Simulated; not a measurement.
# What DFT gives for LaGe

```xyz
4
Lattice="-4.3397 -0.0896 0.0936 -0.1051 -5.0615 -0.0144 -0.0766 2.5477 5.8659" Properties=species:S:1:pos:R:3 pbc="T T T"
Ge   -3.2891   -0.1207    0.8493
Ge   -1.2470   -2.5916    5.0916
La   -3.3308   -0.0309    4.2859
La   -1.1152   -2.6589    1.5959
```

Single point with r2SCAN, no spin polarisation. Cutoff 500 eV, PAW datasets, 4×4×3 (shifted by 0, 0.5, 0.5 steps) k mesh, fermi-dirac filling (width 0.1 eV).

What do density and ELF say about some of the short contacts?

Ge–Ge at 2.60 Å: least valence density 0.36 e/Å³ and ELF 0.61 there. La–Ge at 3.30 Å: least valence density 0.14 e/Å³ and ELF 0.18 there. La–La at 3.83 Å: least valence density 0.07 e/Å³ and ELF 0.07 there. These are pseudo-fields; inside the PAW spheres they differ from the all-electron ones.

How is the charge shared?

Bader charges in e: La +1.28, Ge -1.28. In the mean La gives up most and Ge takes most.

Is there a gap?

It is a metal, with about 4.7 states/eV a cell as the mean within 0.25 eV of the Fermi level, mostly La d (66 %) and Ge p (17 %).

Where is the largest force?

The largest is on Ge2: 0.64 eV/Å, components (-0.11, 0.10, -0.62). It makes 135° with the line to a nearest neighbour, Ge1 at 2.60 Å, pointing away from it.

Origin: a known structure type with other elements, at an estimated volume, so it need not be a known compound. Caveats: the k mesh is coarse if the cell is a metal; f levels without a U or exact exchange are poorly placed.

The run behind this (4 atoms in its input) took 72 s (wall time) on one thread of Intel Xeon Platinum 8488C (Sapphire Rapids). Command: `dft run input.yaml --threads 1 --pin off --max-ram 2560MiB --backend cpu --events-out ev --progress --plain --runs-dir out`. The host was shared, so the time is rough. The program was a development build.
